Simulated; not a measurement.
All numbers below come from DFT PBE, scalar-relativistic, plane waves, PAW. Cutoff 420 eV, Γ-centred meshes of about 0.25 Å⁻¹ or finer for metals and 0.3 Å⁻¹ for insulators (2π included), Gaussian smearing. No spin polarisation.

Relaxed forms of GaSi2S2:

Cell 1. Space group P-3m1 (No. 164), trigonal, a = 3.926 Å, c = 7.817 Å. Around Ga lie 6 S at 2.65 Å; around Si lie 1 S at 2.17 Å and 3 Si at 2.39 Å; S has 1 Si at 2.17 Å and 3 Ga at 2.65 Å.

Cell 2. Space group P-3m1 (No. 164), trigonal, a = 3.600 Å, c = 22.940 Å. Ga is surrounded by 3 S at 2.35 Å and 1 Si at 2.41 Å; Si on its first site has 3 Si at 2.27 Å and 1 Ga at 2.41 Å; Si on its second site has 3 S at 2.43 Å; S on its first site has 3 Ga at 2.35 Å; 1 more site not described.

Question: Order them by Kohn–Sham gap, widest first, and say which is lowest in energy.

Answer: Gaps on the mesh: 0.66 eV for cell 2, none for cell 1. Lowest in energy is cell 1; cell 2 lies 26 meV/atom higher. The widest gap doesn't belong to the lowest form. Counting S atoms around Ga and Si (those within 1.25 times the shortest such distance or 1.15 times the sum of covalent radii, 1.27 where that leaves under three; the shortest distance is added where it exceeds 1.18 times the sum of covalent radii; a slash parts the counts of unlike sites): cell 1 (P-3m1, 20.9 Å³/atom) has Ga 6, Si 1 and Si–Si nets (shortest 2.39 Å); cell 2 (P-3m1, 25.7 Å³/atom) has Ga 3, Si 3/4 from 4.1 Å and Si–Si nets (shortest 2.27 Å).

Gaps are read on each cell's k mesh and can be smaller between its points; Kohn–Sham gaps at this level usually fall short of measured ones, and a small gap can close altogether. The k mesh leaves some 4 meV/atom of noise in the energy of each metallic cell. No dispersion correction is applied, so the spacing and binding between layers, chains or molecules are poorly described (P-3m1 at 25.7 Å³/atom), and this can change margins and order among such cells. In P-3m1 at 20.9 Å³/atom an odd number of electrons in the primitive cell allows no gap without spin; a larger cell or a magnetic state could open one. With atoms moved at random, cell 1 and cell 2 came back. Some types were kept out of the candidates beforehand, so the set may lack a known form.

Wall times, where recorded: PBE cell relaxation (2 runs, 5 to 10 atoms), 46 to 59 s each on one thread; PBE phonon run, 4.3 min on 3 threads. They ran on AMD EPYC 7R43 (Zen 3). Launch command of the longest: `dft run input.yaml --threads 3 --pin off --max-ram 7680MiB --backend cpu --events-out ev --progress --plain --runs-dir out`. Each time covers all that its run computed. The hosts were shared, so the times are rough. The program was a development build.
